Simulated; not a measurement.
The system is PtRh.

```
Rh Pt
1.0
     0.00000    2.43486    2.43486
     2.43486    0.00000    2.43486
     2.43486    2.43486    0.00000
Rh Pt
1 1
Direct
  0.50000 0.50000 0.50000
  0.00000 0.00000 0.00000
```

The cell was built by a generator and needn't be a form met in nature.

```yaml
Program: an electronic-structure code
Task: relaxation of cell and atoms
Functional: RPBE
Dispersion: D3(BJ)
Potentials_or_basis: built-in PAW
Cutoff: "420 eV (not typed: the program's choice for these potentials)"
k_mesh: 9 × 9 × 9
Occupations: fermi-dirac, width 0.05 eV
Spin: no spin polarisation
```

At the start: volume 14.44 Å³/atom.

Question: How do energy, volume and symmetry change on relaxing?

Answer: It ends after 5 steps and the volume is 14.87 Å³/atom (+3.0 %); space group Fm-3m (No. 225, to 0.05 Å).

The path:
```csv
step,energy change (eV),largest force (eV/Å),volume (Å³)
1,0.0000,0.0000,28.87
2,-0.0141,0.0000,30.28
3,-0.0232,0.0000,29.77
4,-0.0233,0.0000,29.74
5,-0.0240,0.0000,29.74
```

Final structure:
```
CELL_PARAMETERS angstrom
0.00000 2.45895 2.45895
2.45895 0.00000 2.45895
2.45895 2.45895 0.00000
ATOMIC_POSITIONS crystal
Rh 0.50000 0.50000 0.50000
Pt 0.00000 0.00000 0.00000
```

Caveat: the plane-wave basis is chosen anew once the cell has moved, so the energies of steps on either side of that aren't comparable; pairwise dispersion overbinds metals, which lowers pressure and volume; the PAW data sets come from PBE, with cores solved anew for the run's functional, which leaves a small shift of forces and pressure.

Timing: the RPBE+D3(BJ) cell relaxation behind this (2 atoms in its input) took 4.2 s of wall time on 2 threads of AMD EPYC 7R43 (Zen 3), with a peak memory of 0.38 GiB. The command was `dft run input.yaml --threads 2 --pin off --max-ram 5632MiB --backend cpu --events-out ev --progress --plain --runs-dir out`. The host was shared with other jobs. The program was a development build.
